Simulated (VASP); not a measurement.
Set up this calculation in VASP 6.6.1, as the native input.

```yaml
Task: single point
Functional: LDA
Potentials_or_basis: VASP PAW LDA potentials, release 64 (Ru_pv, N)
Cutoff: 520 eV
k_mesh: 6 × 6 × 6
Occupations: gaussian, width 0.05 eV
Spin: collinear spin, ferrimagnetic start
Starting_moments: "[1.0, -0.5, 0.0, 0.0] μB"
Hubbard_terms: Ru d U = 5 eV
Supercell_matrix: "[0, 1, 1, 1, 0, 1, 1, 1, 0]"
Further_INCAR_settings: ALGO = Normal; EDIFF = 1e-06
```

The structure of RuN lies in POSCAR:

```
RuN
1.0
    4.8948790000      2.4474395000      2.4474395000
    2.4474395000      4.8948790000      2.4474395000
    2.4474395000      2.4474395000      4.8948790000
Ru N
2 2
Direct
    0.0000000000      0.0000000000      0.0000000000
    0.5000000000      0.5000000000      0.5000000000
    0.1250000000      0.1250000000      0.1250000000
    0.6250000000      0.6250000000      0.6250000000
```

The cell comes from a database or a generator and needn't be the stable form of this composition.

These files were run (other wordings do the same):

INCAR

```
  PREC = Accurate
  ENCUT = 520
  EDIFF = 1E-6
  ISMEAR = 0
  SIGMA = 0.05
  LREAL = F
  LASPH = T
  NELM = 60
  ALGO = Normal
  ISIF = 2
  LWAVE = F
  LCHARG = F
  ISPIN = 2
  MAGMOM = 1 -0.5 0 0
  LORBIT = 11
  LMAXMIX = 4
  LDAU = T
  LDAUTYPE = 2
  LDAUL = 2 -1
  LDAUU = 5 0
  LDAUJ = 0 0
  LDAUPRINT = 1
```

KPOINTS

```
regular mesh
0
Gamma
  6 6 6
```

Potentials or basis: VASP PAW LDA potentials, release 64 (Ru_pv, N).

The run is started by

```sh
$ cat potpaw_LDA.64/Ru_pv/POTCAR potpaw_LDA.64/N/POTCAR > POTCAR
$ mpirun -np 1 vasp_std > vasp.out
```

Results of the run:

- Pressure: -42.1 GPa
- Band gap on the k mesh: none (metal or under the smearing width)
- Net moment: 0.02 μB per cell
- Valence electrons inside the program's atomic spheres: Ru 12.39; N 3.50

Caveat: the pressure on the cell as given is tens of GPa.

Wall time 3.7 min on 1 thread of Intel(R) Xeon(R) Platinum 8488C (Sapphire Rapids) (shared host), peak memory 0.3 GiB.
